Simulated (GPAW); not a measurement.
## TaTe in GPAW: convergence with bands over the usual count

TaTe:

```
Ta Te
1.0
     3.61695    0.00000    0.00000
     0.00000    3.61695    0.00000
     0.00000    0.00000    3.61695
Ta Te
1 1
Direct
  0.00000 0.00000 0.00000
  0.50000 0.50000 0.50000
```

The cell was built by a generator and needn't be a form met in nature.

- Program: GPAW 26.7.0
- Task: convergence study
- Functional: PBE
- Potentials or basis: GPAW PAW data sets (gpaw-data 1.2.1)
- Cutoff: 600 eV
- Basis: pw
- k mesh: 7 × 7 × 7
- Occupations: fermi-dirac, width 0.05 eV
- Spin: no spin polarisation

These are the settings of the first run; the series varies bands over the usual count, with any setting tied to it.

Hardware: 1 thread of Arm Neoverse V2, on a shared host.

| bands over the usual count | energy less the tightest run, at zero smearing (meV/atom) | SCF cycles | CPU time (s) | peak memory (GiB) |
| --- | --- | --- | --- | --- |
| 0.72 | 0.00 | 9 | 7.3 | 0.15 |
| 0.8 | 0.00 | 9 | 8.1 | 0.15 |
| 0.9 | 0.00 | 9 | 8.9 | 0.15 |
| 1 | 0.00 | 9 | 9.7 | 0.15 |
| 1.3 | 0.00 | 9 | 12 | 0.15 |
| 1.7 | 0.00 | 9 | 16 | 0.16 |
| 2.5 | 0.00 | 14 | 35 | 0.17 |

Against the tightest run, the energy stays within 1 meV/atom from 0.72 on. The tightest run that finished is the yardstick and may itself not be fully converged.

 The run has no spin-orbit coupling, so splittings on Ta, Te are missing.
